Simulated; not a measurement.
Computed with DFT PBE, scalar-relativistic, plane waves, PAW. Settings: cutoff 420 eV, Γ-centred meshes spaced at most about 0.3 Å⁻¹, and about 0.25 Å⁻¹ or finer for metals (2π included), Gaussian smearing. No spin polarisation.

Each guess is relaxed in cell and atoms at zero pressure, on a coarse mesh first where it starts far from rest and then on a converged one. The steps can't lower the symmetry of the start, but it can rise. Energies are static (0 K, no zero-point motion).

Two unrelaxed guesses for HfNb2O2:

A.

```
Hf Nb O
1.0
    -1.79438    1.79438    5.23315
     1.79438   -1.79438    5.23315
     1.79438    1.79438   -5.23315
Hf Nb O
1 2 2
Direct
  0.00000 0.00000 0.00000
  0.75000 0.25000 0.50000
  0.25000 0.75000 0.50000
  0.34376 0.34376 0.00000
  0.65624 0.65624 0.00000
```

B.

```
Hf Nb O
1.0
    -1.83932    1.83932    4.97381
     1.83932   -1.83932    4.97381
     1.83932    1.83932   -4.97381
Hf Nb O
1 2 2
Direct
  0.00000 0.00000 0.00000
  0.61730 0.61730 0.00000
  0.38270 0.38270 0.00000
  0.75000 0.25000 0.50000
  0.25000 0.75000 0.50000
```

**Question.** Do they relax into the same structure? If not, which is lower?

**Answer.** No. B ends lower, by 30 meV/atom. A: I4/mmm at 13.5 Å³/atom → I4/mmm at 16.5 Å³/atom; B: I4/mmm at 13.5 Å³/atom → I4/mmm at 15.3 Å³/atom. Counting O atoms around Hf and Nb (those within 1.25 times the shortest such distance or 1.15 times the sum of covalent radii; the shortest distance is added where it is long for a bond), the end of A has Hf 2, Nb 4 and the end of B has Hf 8 from 3.8 Å, Nb 4. End of A. Conventional cell: a = 4.233 Å, c = 9.226 Å. Hf is surrounded by 2 O at 2.19 Å and 8 Nb at 3.13 Å; Nb has 4 O at 2.12 Å, 4 Nb at 2.99 Å and 4 Hf at 3.13 Å; around O lie 4 Nb at 2.12 Å and 1 Hf at 2.19 Å. End of B. Conventional cell: a = 3.368 Å, c = 13.469 Å. Hf has 8 Nb at 3.17 Å and 4 Hf at 3.37 Å; around Nb lie 4 O at 2.11 Å and 4 Hf at 3.17 Å; O is surrounded by 4 Nb at 2.11 Å and 4 O at 2.38 Å.

Ends held by symmetry can be saddle points. Neither end is the lowest form computed: that has space group P-3m1 (No. 164) and lies 0.34 eV/atom below the better end. These runs have no spin–orbit coupling, which can matter for Hf. A magnetic state wasn't ruled out in cells without spin, among them I4/mmm at 15.3 Å³/atom, I4/mmm at 16.5 Å³/atom. Some structure types and database cells were kept out of the candidates from the start, so a known form may be missing.
